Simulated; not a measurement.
# What strain does to Mg2Si (antifluorite)

Mg2Si in the antifluorite structure, relaxed with r2SCAN in a plane-wave code. The symmetry is Fm-3m (No. 225, cubic); a = 6.338 Å in the conventional setting, 21.22 Å³ an atom. Si has 8 Mg at 2.74 Å; Mg has 4 Si at 2.74 Å.

The axes x, y and z are those of this cell:
```
CELL_PARAMETERS angstrom
0.00000 3.16896 3.16896
3.16896 0.00000 3.16896
3.16896 3.16896 0.00000
ATOMIC_POSITIONS crystal
Si 0.00000 0.00000 0.00000
Mg 0.25000 0.25000 0.25000
Mg 0.75000 0.75000 0.75000
```

Unstrained: With r2SCAN the valence top lies at Γ and the conduction bottom at X, 0.445 eV higher; the smallest vertical gap, at X, is 2.481 eV. HSE06 gives an indirect gap of 0.562 eV, from Γ to X; the least direct gap is 2.538 eV at Γ. Meshes: r2SCAN 8×8×8, HSE06 6×6×6. Strains are changes of length per length. After each strain the atoms were relaxed again with r2SCAN within the symmetry that the strain leaves, so tilts or polar shifts that break it weren't tested; points keep the names that they have in the unstrained zone. The values are computed, spin-unpolarised, and not measurements.

Changes of the least gap in eV (an overlap counts as a negative gap):
```json
{"strain": "uniaxial -4.0 % along z", "volume change (%)": "-4.0", "space group": "I4/mmm", "r2SCAN": "-0.290", "HSE06": "-0.285", "energy rise, r2SCAN (meV/atom)": "14.3"}
{"strain": "uniaxial -3.0 % along z", "volume change (%)": "-3.0", "space group": "I4/mmm", "r2SCAN": "-0.217", "HSE06": "-0.213", "energy rise, r2SCAN (meV/atom)": "8.0"}
{"strain": "uniaxial -2.0 % along z", "volume change (%)": "-2.0", "space group": "I4/mmm", "r2SCAN": "-0.145", "HSE06": "-0.142", "energy rise, r2SCAN (meV/atom)": "3.5"}
{"strain": "uniaxial -1.0 % along z", "volume change (%)": "-1.0", "space group": "I4/mmm", "r2SCAN": "-0.072", "HSE06": "-0.071", "energy rise, r2SCAN (meV/atom)": "0.9"}
{"strain": "uniaxial +1.0 % along z", "volume change (%)": "+1.0", "space group": "I4/mmm", "r2SCAN": "-0.019", "HSE06": "-0.019", "energy rise, r2SCAN (meV/atom)": "0.8"}
{"strain": "uniaxial +2.0 % along z", "volume change (%)": "+2.0", "space group": "I4/mmm", "r2SCAN": "-0.039", "HSE06": "-0.039", "energy rise, r2SCAN (meV/atom)": "3.3"}
{"strain": "uniaxial +3.0 % along z", "volume change (%)": "+3.0", "space group": "I4/mmm", "r2SCAN": "-0.059", "HSE06": "-0.059", "energy rise, r2SCAN (meV/atom)": "7.3"}
{"strain": "uniaxial +4.0 % along z", "volume change (%)": "+4.0", "space group": "I4/mmm", "r2SCAN": "-0.079", "HSE06": "-0.079", "energy rise, r2SCAN (meV/atom)": "12.9"}
```

Uniaxial -4.0 % along z, other directions held. HSE06: the gap goes from 0.562 to 0.277 eV (-0.285 eV); the X points, equivalent before, split by 183 meV, and the conduction bottom lies at those like (1/2, 1/2, 0); with r2SCAN the top three valence levels at Γ, degenerate before, become 1+2 from the top over 182 meV. Stress change with r2SCAN, compression positive: xx +1.10, yy +1.10, zz +5.56 GPa.

Uniaxial -3.0 % along z, other directions held. HSE06: the gap goes from 0.562 to 0.349 eV (-0.213 eV); the X points, equivalent before, split by 136 meV, and the conduction bottom lies at those like (1/2, 1/2, 0); with r2SCAN the top three valence levels at Γ, degenerate before, become 1+2 from the top over 137 meV. Stress change with r2SCAN, compression positive: xx +0.79, yy +0.79, zz +4.09 GPa.

Uniaxial -2.0 % along z, other directions held. HSE06: the gap goes from 0.562 to 0.420 eV (-0.142 eV); the X points, equivalent before, split by 90 meV, and the conduction bottom lies at those like (1/2, 1/2, 0); with r2SCAN the top three valence levels at Γ, degenerate before, become 1+2 from the top over 92 meV. Stress change with r2SCAN, compression positive: xx +0.51, yy +0.51, zz +2.67 GPa.

Uniaxial -1.0 % along z, other directions held. HSE06: the gap goes from 0.562 to 0.491 eV (-0.071 eV); the X points, equivalent before, split by 45 meV, and the conduction bottom lies at those like (1/2, 1/2, 0); with r2SCAN the top three valence levels at Γ, degenerate before, become 1+2 from the top over 46 meV. Stress change with r2SCAN, compression positive: xx +0.24, yy +0.24, zz +1.31 GPa.

Uniaxial +1.0 % along z, other directions held. HSE06: the gap goes from 0.562 to 0.543 eV (-0.019 eV); with r2SCAN the top three valence levels at Γ, degenerate before, become 2+1 from the top over 46 meV. Stress change with r2SCAN, compression positive: xx -0.22, yy -0.22, zz -1.26 GPa.

Uniaxial +2.0 % along z, other directions held. HSE06: the gap goes from 0.562 to 0.523 eV (-0.039 eV); with r2SCAN the top three valence levels at Γ, degenerate before, become 2+1 from the top over 93 meV. Stress change with r2SCAN, compression positive: xx -0.42, yy -0.42, zz -2.46 GPa.

Uniaxial +3.0 % along z, other directions held. HSE06: the gap goes from 0.562 to 0.503 eV (-0.059 eV); with r2SCAN the top three valence levels at Γ, degenerate before, become 2+1 from the top over 141 meV. Stress change with r2SCAN, compression positive: xx -0.61, yy -0.61, zz -3.62 GPa.

Uniaxial +4.0 % along z, other directions held. HSE06: the gap goes from 0.562 to 0.483 eV (-0.079 eV); with r2SCAN the top three valence levels at Γ, degenerate before, become 2+1 from the top over 188 meV. Stress change with r2SCAN, compression positive: xx -0.77, yy -0.77, zz -4.74 GPa.

The meshes of the hybrids are coarse, so their gaps aren't converged to the digits shown.

The splittings at Γ are without spin-orbit coupling, which regroups them where it is of like size or larger.

Wall-clock times with 3 atoms in the input: r2SCAN single point (9 runs), 2 to 3.8 s each on 2 threads; HSE06 single point (9 runs), 20 to 36 s each on one NVIDIA H100 GPU, with 2 threads. They ran on 2 threads of AMD EPYC 7R13 (Zen 3), plus one NVIDIA H100 GPU for 9 of the runs. Each time covers all that its run computed. The hosts were shared, and the program was a development build.
